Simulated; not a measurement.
# Calculated with an electronic-structure code: Sr$_{2}$YReO$_{6}$, relaxation

Launch command:

```bash
dft run input.yaml --threads 2 --pin off --max-ram 2560MiB --backend cpu --events-out ev --progress --plain --runs-dir out
```

input.yaml:

```yaml
crystal:
  lattice:
    - [0.0, 4.033998, 4.033998]
    - [4.033998, 0.0, 4.033998]
    - [4.033998, 4.033998, 0.0]
  atoms:
    - { symbol: Sr, position: [0.25, 0.25, 0.25] }
    - { symbol: Sr, position: [0.75, 0.75, 0.75] }
    - { symbol: "Y", position: [0.5, 0.5, 0.5] }
    - { symbol: O, position: [0.75, 0.25, 0.25] }
    - { symbol: O, position: [0.25, 0.75, 0.25] }
    - { symbol: O, position: [0.25, 0.75, 0.75] }
    - { symbol: O, position: [0.75, 0.25, 0.75] }
    - { symbol: O, position: [0.25, 0.25, 0.75] }
    - { symbol: O, position: [0.75, 0.75, 0.25] }
    - { symbol: Re, position: [0.0, 0.0, 0.0] }
  symmetry: { tolerance: 0.0003 }
kpoints:
  mp_grid: { grid: [7, 7, 7], shift: [0, 0, 0] }
magnetization:
  spin_polarized: false
scf:
  occupations: { method: fermi_dirac }
  lower_state_search: "off"
hamiltonian:
  pseudopotentials: { kind: paw }
  xc: pbe
basis:
  ecutwfc: 420
  fft_grid_basis: typed
relax:
  max_steps: 60
  cell: { p_target: 0.0 }
output:
  forces: true
  stress: true
  eigenvalues: true
  bader: true
  populations: true
  elf: true
  write_potential: true
  volumetric_format: npy
  dos:
    e_range: [-12, 8]
    de: 0.05
    projected: { site_lists: { O: [O], Re: [Re], Sr: [Sr], "Y": ["Y"] } }
checkpoint:
  read: saved_state
```

Origin of the cell: a known structure type with other elements, at an estimated volume, so it need not be a known compound.

The smearing width isn't typed, so it takes its default of 0.1 eV.

The saved state is a converged single point of the same cell.

Steps («new basis» is an SCF on plane waves selected anew at the same cell):

```json
{"step": "1", "ΔF (meV/atom)": "0.0", "max force component (eV/Å)": "5.003", "P (GPa)": "14.41", "volume (Å³)": "131.29", "SCF iterations": "6", "step was": "accepted"}
{"step": "2", "ΔF (meV/atom)": "-208.1", "max force component (eV/Å)": "0.174", "P (GPa)": "-1.76", "volume (Å³)": "144.49", "SCF iterations": "7", "step was": "accepted"}
{"step": "3", "ΔF (meV/atom)": "-210.0", "max force component (eV/Å)": "0.107", "P (GPa)": "-0.02", "volume (Å³)": "142.77", "SCF iterations": "6", "step was": "accepted"}
{"step": "4", "ΔF (meV/atom)": "-210.1", "max force component (eV/Å)": "0.008", "P (GPa)": "-0.01", "volume (Å³)": "142.63", "SCF iterations": "5", "step was": "accepted"}
{"step": "5", "ΔF (meV/atom)": "-215.9", "max force component (eV/Å)": "0.010", "P (GPa)": "0.67", "volume (Å³)": "142.63", "SCF iterations": "7", "step was": "new basis"}
{"step": "6", "ΔF (meV/atom)": "-215.9", "max force component (eV/Å)": "0.001", "P (GPa)": "0.02", "volume (Å³)": "143.27", "SCF iterations": "5", "step was": "accepted"}
{"step": "7", "ΔF (meV/atom)": "-216.1", "max force component (eV/Å)": "0.001", "P (GPa)": "0.03", "volume (Å³)": "143.27", "SCF iterations": "6", "step was": "new basis"}
```

Step 1, with forces in eV/Å:

```xyz
10
Lattice="0.000 4.034 4.034 4.034 0.000 4.034 4.034 4.034 0.000" Properties=species:S:1:pos:R:3:forces:R:3 pbc="T T T" step=1
Sr    2.017    2.017    2.017    0.000    0.000    0.000
Sr    6.051    6.051    6.051    0.000    0.000    0.000
Y     4.034    4.034    4.034    0.000    0.000    0.000
O     2.017    4.034    4.034   -5.003    0.000    0.000
O     4.034    2.017    4.034    0.000   -5.003    0.000
O     6.051    4.034    4.034    5.003    0.000    0.000
O     4.034    6.051    4.034    0.000    5.003    0.000
O     4.034    4.034    2.017    0.000    0.000   -5.003
O     4.034    4.034    6.051    0.000    0.000    5.003
Re    0.000    0.000    0.000    0.000    0.000    0.000
```

Step 2, with forces in eV/Å:

```xyz
10
Lattice="0.000 4.165 4.165 4.165 0.000 4.165 4.165 4.165 0.000" Properties=species:S:1:pos:R:3:forces:R:3 pbc="T T T" step=2
Sr    2.082    2.082    2.082    0.000    0.000    0.000
Sr    6.247    6.247    6.247    0.000    0.000    0.000
Y     4.165    4.165    4.165    0.000    0.000    0.000
O     1.951    4.165    4.165    0.174    0.000    0.000
O     4.165    1.951    4.165    0.000    0.174    0.000
O     6.379    4.165    4.165   -0.174    0.000    0.000
O     4.165    6.379    4.165    0.000   -0.174    0.000
O     4.165    4.165    1.951    0.000    0.000    0.174
O     4.165    4.165    6.379    0.000    0.000   -0.174
Re    0.000    0.000    0.000    0.000    0.000    0.000
```

Step 3, with forces in eV/Å:

```xyz
10
Lattice="0.000 4.148 4.148 4.148 0.000 4.148 4.148 4.148 0.000" Properties=species:S:1:pos:R:3:forces:R:3 pbc="T T T" step=3
Sr    2.074    2.074    2.074    0.000    0.000    0.000
Sr    6.222    6.222    6.222    0.000    0.000    0.000
Y     4.148    4.148    4.148    0.000    0.000    0.000
O     1.947    4.148    4.148    0.107    0.000    0.000
O     4.148    1.947    4.148    0.000    0.107    0.000
O     6.349    4.148    4.148   -0.107    0.000    0.000
O     4.148    6.349    4.148    0.000   -0.107    0.000
O     4.148    4.148    1.947    0.000    0.000    0.107
O     4.148    4.148    6.349    0.000    0.000   -0.107
Re    0.000    0.000    0.000    0.000    0.000    0.000
```

Step 5, with forces in eV/Å:

```xyz
10
Lattice="0.000 4.147 4.147 4.147 0.000 4.147 4.147 4.147 0.000" Properties=species:S:1:pos:R:3:forces:R:3 pbc="T T T" step=5
Sr    2.073    2.073    2.073    0.000    0.000    0.000
Sr    6.220    6.220    6.220    0.000    0.000    0.000
Y     4.147    4.147    4.147    0.000    0.000    0.000
O     1.950    4.147    4.147   -0.010    0.000    0.000
O     4.147    1.950    4.147    0.000   -0.010    0.000
O     6.344    4.147    4.147    0.010    0.000    0.000
O     4.147    6.344    4.147    0.000    0.010    0.000
O     4.147    4.147    1.950    0.000    0.000   -0.010
O     4.147    4.147    6.344    0.000    0.000    0.010
Re    0.000    0.000    0.000    0.000    0.000    0.000
```

Step 7, with forces in eV/Å:

```xyz
10
Lattice="0.000 4.153 4.153 4.153 0.000 4.153 4.153 4.153 0.000" Properties=species:S:1:pos:R:3:forces:R:3 pbc="T T T" step=7
Sr    2.077    2.077    2.077    0.000    0.000    0.000
Sr    6.230    6.230    6.230    0.000    0.000    0.000
Y     4.153    4.153    4.153    0.000    0.000    0.000
O     1.952    4.153    4.153   -0.001    0.000    0.000
O     4.153    1.952    4.153    0.000   -0.001    0.000
O     6.355    4.153    4.153    0.001    0.000    0.000
O     4.153    6.355    4.153    0.000    0.001    0.000
O     4.153    4.153    1.952    0.000    0.000   -0.001
O     4.153    4.153    6.355    0.000    0.000    0.001
Re    0.000    0.000    0.000    0.000    0.000    0.000
```

```
Free energy lowered by                                                                 : 216.1 meV/atom
Volume change                                                                          : 9.13 %
Final pressure                                                                         : 0.03 GPa
Relaxation steps listed                                                                : 7
Formation energy (elements under the same functional, gases as molecules, uncorrected) : -2.591 eV/atom
```

Caveats: no moments, though an odd count or open d shells may carry them; no spin-orbit coupling, though heavy elements are present; the given cell is far from equilibrium, with atoms too close or a volume far off; the relaxation held the start's symmetry, so the end may be a saddle point.

Time: 74 s on 2 threads of Arm Neoverse V1, on a shared host, peak memory 0.52 GiB, from a saved density.
